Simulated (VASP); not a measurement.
This VASP 6.6.1 run on LiAlH4 needs a look.

The input run.py:

```python
from ase.calculators.vasp import Vasp
from ase.eos import EquationOfState
from ase.io import Trajectory
from ase.io import read
from ase.units import GPa

atoms = read('LiAlH4.xyz')
calc = Vasp(
    directory='calc',
    xc='pbesol',
    pp='PBE',
    setups='materialsproject',
    prec='Accurate',
    encut=520,
    ediff=1e-06,
    ismear=-5,
    sigma=0.05,
    lreal=False,
    lasph=True,
    nelm=85,
    algo='Normal',
    isif=2,
    lwave=False,
    lcharg=False,
    ispin=2,
    nupdown=40,
    kpts=[8, 8, 5],
    gamma=True,
    magmom=[0.0, 0.0, 0.0, 0.0, 0.0, 0.0],
)
atoms.calc = calc
cell = atoms.cell.copy()
volumes, energies = [], []
traj = Trajectory('eos.traj', 'w')
for x in [0.94, 0.96, 0.98, 1.0, 1.02, 1.04, 1.06]:
    atoms.set_cell(cell * x ** (1 / 3), scale_atoms=True)
    volumes.append(atoms.get_volume())
    energies.append(atoms.get_potential_energy())
    traj.write(atoms)
    print(f'{x:5.2f} {volumes[-1]:12.5f} {energies[-1]:14.6f}')

v0, e0, B = EquationOfState(volumes, energies, eos='murnaghan').fit()
print(f'V0 = {v0:.4f} A^3, E0 = {e0:.6f} eV, B = {B / GPa:.2f} GPa')
```

LiAlH4.xyz

```xyz
6
Lattice="3.3223000000 0.0000000000 0.0000000000 0.0000000000 3.3223000000 0.0000000000 0.0000000000 0.0000000000 5.7748300000" Properties=species:S:1:pos:R:3 pbc="T T T"
Li     1.6611500000      1.6611500000      2.8874150000
Al     0.0000000000      0.0000000000      0.0000000000
H      0.0000000000      0.0000000000      4.0260959794
H      1.6611500000      0.0000000000      0.0000000000
H      0.0000000000      1.6611500000      0.0000000000
H      0.0000000000      0.0000000000      1.7487340206
```

Potentials or basis: VASP PAW PBE potentials, release 64 (Li_sv, Al, H).

The run is started by

```console
$ python run.py
```

Output:

```text

```

OUTCAR:

```text
ENCUT = 520.000000
   NUPDOWN = 40.000000
[... 211 lines left out ...]
  energy-cutoff  :      520.00
  volume of cell :       59.92
 maximum number of plane-waves:      1636
   NGX = 13   NGY = 13   NGZ = 21
```

What happened, and what is wrong with the input?

The run was cut off at its time limit. The input holds a flaw that was put in on purpose: moment fixed beyond the electrons at hand (ISPIN = 2; NUPDOWN = 40).

Run time: the PBEsol equation of state behind this (6 atoms in its input) was stopped at its time limit after 30 min of wall time on one MPI rank of Intel Xeon Platinum 8488C (Sapphire Rapids). The host was shared, so the time is rough.
